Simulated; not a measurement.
MgSe in the rocksalt structure, relaxed with r2SCAN in a PAW code. It is cubic, Fm-3m (No. 225); conventional cell a = 5.473 Å, 20.49 Å³ an atom. Mg has 6 Se at 2.74 Å; Se has 6 Mg at 2.74 Å.

The axes x, y and z are those of this cell:
```yaml
crystal:
  lattice:
    - [0.00000, 2.73627, 2.73627]
    - [2.73627, 0.00000, 2.73627]
    - [2.73627, 2.73627, 0.00000]
  atoms:
    - { symbol: Mg, position: [0.00000, 0.00000, 0.00000] }
    - { symbol: Se, position: [0.50000, 0.50000, 0.50000] }
```

Unstrained: PBE gives an indirect gap of 1.805 eV, from Γ to X; the least direct gap is 2.529 eV at Γ. With r2SCAN the valence top lies at Γ and the conduction bottom at X, 2.477 eV higher; the smallest vertical gap, at Γ, is 3.438 eV. The HSE06 gap is indirect, 2.656 eV (Γ to X), below the direct gap of 3.525 eV at Γ. Meshes: PBE 8×8×8, r2SCAN 8×8×8, HSE06 6×6×6. Strains are changes of length per length. After each strain the atoms were relaxed again with r2SCAN within the symmetry that the strain leaves, so tilts or polar shifts that break it weren't tested; points keep the names that they have in the unstrained zone. Calculated for a static, non-magnetic cell.

Q: Estimate what uniaxial -1.5 % along x, other directions held does to the gap.

A: PBE: the gap goes from 1.805 to 1.760 eV (-0.045 eV); the X points, equivalent before, split by 70 meV, and the conduction bottom lies at those like (0, 1/2, 1/2); with r2SCAN the top three valence levels at Γ, degenerate before, become 2+1 from the top over 77 meV. r2SCAN: the gap goes from 2.477 to 2.430 eV (-0.047 eV); the X points, equivalent before, split by 75 meV, and the conduction bottom lies at those like (0, 1/2, 1/2). HSE06: the gap goes from 2.656 to 2.608 eV (-0.048 eV); the X points, equivalent before, split by 76 meV, and the conduction bottom lies at those like (0, 1/2, 1/2). The r2SCAN energy rises by 1.9 meV an atom.

Q: Apply uniaxial -5.0 % along z, other directions held. How far does the gap move, against the unstrained cell?

A: PBE: the gap goes from 1.805 to 1.666 eV (-0.139 eV); the X points, equivalent before, split by 244 meV, and the conduction bottom lies at those like (1/2, 1/2, 0); with r2SCAN the top three valence levels at Γ, degenerate before, become 2+1 from the top over 276 meV. r2SCAN: the gap goes from 2.477 to 2.332 eV (-0.145 eV); the X points, equivalent before, split by 262 meV, and the conduction bottom lies at those like (1/2, 1/2, 0). HSE06: the gap goes from 2.656 to 2.509 eV (-0.147 eV); the X points, equivalent before, split by 265 meV, and the conduction bottom lies at those like (1/2, 1/2, 0). The r2SCAN energy rises by 24.3 meV an atom.

Q: For epitaxial +5.0 % in the xy plane, how far does the free direction move, and what happens to the gap?

A: The normal strain at zero normal stress is -2.70 %, 0.54 of the in-plane strain with the sign turned. PBE: the gap goes from 1.805 to 1.431 eV (-0.374 eV); the X points, equivalent before, split by 267 meV, and the conduction bottom lies at those like (1/2, 1/2, 0); with r2SCAN the top three valence levels at Γ, degenerate before, become 2+1 from the top over 417 meV. r2SCAN: the gap goes from 2.477 to 2.084 eV (-0.393 eV); the X points, equivalent before, split by 293 meV, and the conduction bottom lies at those like (1/2, 1/2, 0). HSE06: the gap goes from 2.656 to 2.240 eV (-0.416 eV); the X points, equivalent before, split by 294 meV, and the conduction bottom lies at those like (1/2, 1/2, 0).

Q: One strain changed the r2SCAN stress by xx +2.12, yy +2.12, zz +2.12 GPa (compression positive) and the gap by +0.050 eV (PBE), +0.053 eV (r2SCAN), +0.058 eV (HSE06). Which kind of strain was it, and roughly how large?

A: Isotropic -1.0 % on every length. The pattern of the stress gives the kind; the size needs the stiffness, so it is an estimate.

Q: One strain changed the r2SCAN stress by xx -1.40, yy -1.40, zz -1.40, xy +0.69, xz +0.69, yz +0.69 GPa (compression positive) and the gap by -0.178 eV (PBE), -0.186 eV (r2SCAN), -0.190 eV (HSE06). Which kind of strain was it, and roughly how large?

A: Epitaxial +1.5 % in the plane normal to [111], free normal strain -0.75 %. The pattern of the stress gives the kind; the size needs the stiffness, so it is an estimate.

The runs are scalar-relativistic, without spin-orbit coupling.

The meshes of the hybrids are coarse, so their gaps aren't converged to the digits shown.

The splittings at Γ are without spin-orbit coupling, which regroups them where it is of like size or larger.

Wall-clock times with 2 atoms in the input: PBE single point (6 runs), 0.97 to 1.8 s each; r2SCAN single point (6 runs), 2 to 3.9 s each; HSE06 single point (6 runs), 36 to 56 s each. They ran on 2 threads of Arm Neoverse V1. Launch command: `dft run input.yaml --threads 2 --pin off --max-ram 2211MiB --backend cpu --events-out ev --progress --plain --runs-dir out`. This isn't a like-for-like benchmark. The hosts were shared, so the times are rough. The program was a development build.
